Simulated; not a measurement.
Level of theory: DFT PBE, scalar-relativistic, plane waves, PAW. All cells share a 420 eV cutoff and Γ-centred k meshes spaced about 0.3 Å⁻¹ or finer (0.25 for metals, 2π included). No spin polarisation.

These are static total energies at zero pressure.

Two relaxed structures of PdPtSe₂:

A.

```xyz
16
Lattice="6.8242 0.0000 0.0000 0.0000 6.8242 0.0000 0.0000 0.0000 6.9969" Properties=species:S:1:pos:R:3 pbc="T T T"
Pd    0.0000    3.4121    0.0000
Pd    3.4121    0.0000    3.4984
Pd    0.0000    0.0000    5.2476
Pd    0.0000    0.0000    1.7492
Pt    1.7958    3.6022    3.4984
Pt    5.0284    3.2220    3.4984
Pt    3.2220    1.7958    0.0000
Pt    3.6022    5.0284    0.0000
Se    5.4832    4.7240    5.4056
Se    1.3410    2.1002    5.4056
Se    5.4832    4.7240    1.5913
Se    1.3410    2.1002    1.5913
Se    4.7240    1.3410    1.9072
Se    4.7240    1.3410    5.0897
Se    2.1002    5.4832    1.9072
Se    2.1002    5.4832    5.0897
```

B.

```xyz
16
Lattice="6.8308 0.0000 0.0000 0.0000 6.8308 0.0000 0.0000 0.0000 7.0207" Properties=species:S:1:pos:R:3 pbc="T T T"
Pd    1.7398    3.6213    3.5103
Pd    5.0910    3.2094    3.5103
Pd    3.2094    1.7398    0.0000
Pd    3.6213    5.0910    0.0000
Pt    0.0000    3.4154    0.0000
Pt    3.4154    0.0000    3.5103
Pt    0.0000    0.0000    5.2655
Pt    0.0000    0.0000    1.7552
Se    5.5207    4.7364    5.4257
Se    1.3101    2.0944    5.4257
Se    5.5207    4.7364    1.5950
Se    1.3101    2.0944    1.5950
Se    4.7364    1.3101    1.9153
Se    4.7364    1.3101    5.1054
Se    2.0944    5.5207    1.9153
Se    2.0944    5.5207    5.1054
```

**Question.** Which arrangement of the elements on these sites is preferred, and by what margin?

**Answer.** They are level within the accuracy (2 meV/atom apart, with B the lower in these runs). The two share one framework of sites and differ in which element sits where. A has space group P4_2/m (No. 84), 20.4 Å³/atom and no gap on its mesh; B has space group P4_2/m (No. 84), 20.5 Å³/atom and no gap. Counting Se atoms around Pd and Pt (those within 1.25 times the shortest such distance or 1.15 times the sum of covalent radii, 1.27 where that leaves under three), A and B both have Pd 4, Pt 4. Both come from trial cells of a structure search.

Spin–orbit coupling, which can matter for Pt, is left out. The zero gap of P4_2/m at 20.4 Å³/atom may come from the functional, which often closes small gaps, or the cell may be a true semimetal. Trial moments fell under 0.15 μB along the way in P4_2/m; another start might hold them. With atoms moved at random, B came back. A had no clear such test and can be a saddle point.

Wall time of the runs with 16 atoms in the input, where recorded: PBE single point (4 runs), 91 to 95 s each; PBE cell relaxation (2 runs), 4.2 to 4.7 min each. They ran on one thread of AMD EPYC 9R45 (Zen 5). Launch command: `dft run input.yaml --threads 1 --pin off --max-ram 2560MiB --backend cpu --events-out ev --progress --plain --runs-dir out`. Each time covers all that its run computed. The hosts were shared, and the program was a development build.
